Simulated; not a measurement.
Computed with DFT PBE, scalar-relativistic, plane waves, PAW. Cutoff 420 eV, Γ-centred meshes of about 0.25 Å⁻¹ or finer for metals and 0.3 Å⁻¹ for insulators (2π included), Gaussian smearing. No spin polarisation.

These are static total energies at zero pressure.

Compare these two cells of TiNbTe3, each relaxed at this level.

A.

```
CELL_PARAMETERS angstrom
6.87890 0.00000 0.00000
-3.43945 5.95730 0.00000
0.00000 0.00000 6.12916
ATOMIC_POSITIONS crystal
Ti 0.66667 0.33333 0.50000
Ti 0.33333 0.66667 0.50000
Nb 0.66667 0.33333 0.00000
Nb 0.33333 0.66667 0.00000
Te 0.00000 0.69389 0.74616
Te 0.30611 0.00000 0.25384
Te 0.69389 0.69389 0.25384
Te 0.30611 0.30611 0.74616
Te 0.00000 0.30611 0.25384
Te 0.69389 0.00000 0.74616
```

B.

```
CELL_PARAMETERS angstrom
3.45420 1.99428 6.25678
-3.45420 1.99428 6.25678
0.00000 -3.98857 6.25678
ATOMIC_POSITIONS crystal
Ti 0.67515 0.67515 0.67515
Ti 0.32485 0.32485 0.32485
Nb 0.82753 0.82753 0.82753
Nb 0.17247 0.17247 0.17247
Te 0.90006 0.59672 0.25637
Te 0.25637 0.90006 0.59672
Te 0.59672 0.25637 0.90006
Te 0.09994 0.40328 0.74363
Te 0.74363 0.09994 0.40328
Te 0.40328 0.74363 0.09994
```

Question: Which would you expect to be lower, and how large is the difference?

Answer: B is lower, by 8 meV/atom. A has space group P-31m (No. 162), 25.1 Å³/atom and no gap on its mesh; B has Ti and Nb ordered on corundum sites, space group R-3 (No. 148), 25.9 Å³/atom and no gap. Counting Te atoms around Nb and Ti (those within 1.25 times the shortest such distance or 1.15 times the sum of covalent radii, 1.27 where that leaves under three), A and B both have Ti 6, Nb 6. Both come from trial cells of a structure search, whose lowest cell (P2_1/m, 24.9 Å³/atom) lies 72 meV/atom below the lower of the two.

The k mesh leaves some 4 meV/atom of noise in the energy of each metallic cell. These runs have no spin–orbit coupling, which can matter for Te. Trial moments fell under 0.15 μB along the way in P-31m and R-3; another start might hold them. Cells relaxed within their symmetry can be saddle points. Some structure types and database cells were kept out of the candidates from the start, so a known form may be missing.

Wall-clock times with 10 atoms in the input, where recorded: PBE single point (2 runs), 33 to 53 s each; PBE cell relaxation (3 runs), 3.8 to 7.1 min each. They ran on one thread of Intel Xeon Platinum 8488C (Sapphire Rapids). Launch command: `dft run input.yaml --threads 1 --pin off --max-ram 2560MiB --backend cpu --events-out ev --progress --plain --runs-dir out`. Each time covers all that its run computed. The hosts were shared, and the program was a development build.
